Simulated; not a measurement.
## Polymorphs of La2ZrO3

The calculation used DFT PBE, scalar-relativistic, plane waves, PAW. Settings: cutoff 420 eV, Γ-centred meshes spaced at most about 0.3 Å⁻¹, and about 0.25 Å⁻¹ or finer for metals (2π included), Gaussian smearing. No spin polarisation.

Energies over the elements count from the elements' standard structures at the same level (O₂ as a molecule), with no fitted energy shifts.

All energies are static (0 K, no zero-point motion). Larger cells and other orderings weren't all tried, so the list isn't exhaustive.

Invented guesses were relaxed alike, and ends that match in structure were merged. ΔE counts from the first row. Coordination counts O atoms around La and Zr (those within 1.25 times the shortest such distance or 1.15 times the sum of covalent radii). The ends were matched against large subsets of the Crystallography Open Database and the Materials Project, so a missing match doesn't prove that a structure is unreported.

```tsv
#	reached from	type and space group	atoms	Å³/atom	coordination	ΔE (meV/atom)	gap on mesh (eV)	in databases
1	Sn2Pd3Au type (P-3m1)	P-3m1 (No. 164)	6	15.2	La 6, Zr 6	0	0.00	no match
2	Hf2Sb3Pd type (P-4m2)	P-4m2 (No. 115)	6	17.9	La 5, Zr 4	254	0.00	no match
3	random cell	Cmmm (No. 65)	6	32.7	La 4, Zr 2	1456	0.00	no match
4	random cell	P6/mmm (No. 191)	6	29.4	La 3, Zr 2	2176	0.00	no match
```

The lowest: Space group P-3m1 (No. 164), trigonal, a = 3.468 Å, c = 8.772 Å. La is surrounded by 6 O at 2.54–2.64 Å, 3 Zr at 3.46 Å and 6 La at 3.47 Å; Zr has 6 O at 2.28 Å, 6 La at 3.46 Å and 6 Zr at 3.47 Å; O on a site of symmetry 3m has 3 Zr at 2.28 Å, 3 La at 2.64 Å and 3 O at 2.97 Å; around O on a site of symmetry -3m lie 6 La at 2.54 Å. Its energy over the elements is −2.64 eV/atom. It lies below the elements, which doesn't yet make it stable against other compounds or structures. An observed structure of this formula, if there is one, may be missing.

Space group P-3m1 (No. 164). a = 3.468 Å, b = 3.468 Å, c = 8.772 Å, α = 90.00°, β = 90.00°, γ = 120.00°
| atom | site | symmetry | x | y | z |
| --- | --- | --- | --- | --- | --- |
| La | 2d | 3m. | 0.3333 | 0.6667 | 0.1788 |
| Zr | 1b | -3m. | 0.0000 | 0.0000 | 0.5000 |
| O | 2d | 3m. | 0.3333 | 0.6667 | 0.6251 |
| O | 1a | -3m. | 0.0000 | 0.0000 | 0.0000 |

The second: Space group P-4m2 (No. 115), tetragonal, a = 3.325 Å, c = 9.737 Å. Around La lie 5 O at 2.43–2.53 Å, 4 La at 3.33 Å, 2 O at 3.69 Å and 2 Zr at 3.69 Å; around Zr lie 4 O at 2.35 Å, 4 Zr at 3.33 Å and 4 La at 3.69 Å; O on a site of symmetry 2mm has 5 La at 2.43–2.53 Å; around O on a site of symmetry -4m2 lie 4 Zr at 2.35 Å. Counting O atoms around La and Zr, the first has La 6, Zr 6 and the second has La 5, Zr 4. Cells relaxed within their symmetry can be saddle points.

```cif
data_structure
_symmetry_space_group_name_H-M 'P-4m2'
_symmetry_Int_Tables_number 115
_cell_length_a 3.3252
_cell_length_b 3.3252
_cell_length_c 9.7370
_cell_angle_alpha 90.000
_cell_angle_beta 90.000
_cell_angle_gamma 90.000
_cell_volume 107.66
loop_
_atom_site_label
_atom_site_type_symbol
_atom_site_symmetry_multiplicity
_atom_site_Wyckoff_symbol
_atom_site_fract_x
_atom_site_fract_y
_atom_site_fract_z
_atom_site_occupancy
La1 La 2 g 0.50000 0.00000 0.66213 1
Zr1 Zr 1 b 0.50000 0.50000 0.00000 1
O1 O 2 g 0.50000 0.00000 0.40269 1
O2 O 1 a 0.00000 0.00000 0.00000 1
```

Some structure types and database cells were kept out of the candidates from the start, so a known form may be missing.
